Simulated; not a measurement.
**Zone-centre phonons of GaSb: input and output**

Level of theory: DFT HSE06, scalar-relativistic, plane waves, PAW.

Launched with:
```bash
dft run input.yaml --threads 4 --pin off --max-ram 12288MiB --backend cpu --events-out ev --progress --plain --runs-dir out
```

Input (bare energies are in eV):
```yaml
crystal:
  lattice:
    - [0.0, 2.8671, 2.8671]
    - [2.8671, 0.0, 2.8671]
    - [2.8671, 2.8671, 0.0]
  atoms:
    - { symbol: Ga, position: [0.0, 0.0, 0.0] }
    - { symbol: Sb, position: [0.5, 0.5, 0.5] }
basis:
  ecutwfc: 420
kpoints:
  mp_grid: { grid: [10, 10, 10] }
hamiltonian:
  xc: hse06
scf:
  occupations: { method: fermi_dirac, width: 0.15 }
output:
  eigenvalues: true
phonons:
  method: fd
  eigenvectors: true
  amplitude: 0.01
  supercell: [1, 1, 1]
```

The end of the output:
```
--- Phonons: 2 displaced members + reference (amplitude 0.01 Å, Σ member SCF iterations 27) ---
  symmetry images taken by strict's conditions (phonons.symmetry_images: auto; settled by no image being taken that strict refuses)
  ASR residual: 1.006e-4 → 0.000e0 eV/Å²; symmetrization residual: 2.675e-6 eV/Å²
  largest component of a force at the reference: 3.8e-29 eV/Å
  ASR residual per site (eV/Å²): 1.01e-4 9.40e-5
  Γ frequencies (cm⁻¹): 0.00 0.00 0.00 111.41 111.41 111.41
  density of states and harmonic sums: on the 19×19×19 q-mesh, interpolated from the force constants of a 1×1×1 supercell (no non-analytic term)
  largest difference from the sums on the solved wave vectors: F 6.93e-1 eV, S 9.51e-4 and C_V 2.58e-4 eV/K
  zero-point energy: 0.028307 eV/cell skipped modes (ω ≤ 0): 3   left out of the sums: 7.29e-5 of the cell's modes: C_V's classical limit lies that fraction below 3 k_B per atom; for a crystal, a wire or a layer, F and S can be off by ...
```

It took 2.9 min on 4 threads of Intel(R) Xeon(R) Platinum 8488C (Sapphire Rapids), with other jobs on the host, peak memory 6.5 GiB.

The cell is the ideal cubic rocksalt prototype; this isn't the usual structure of the compound. In a metal, frequencies and elastic constants depend on the k mesh and the smearing, soft modes and shear constants most. Spin–orbit coupling is left out, which matters for heavy elements.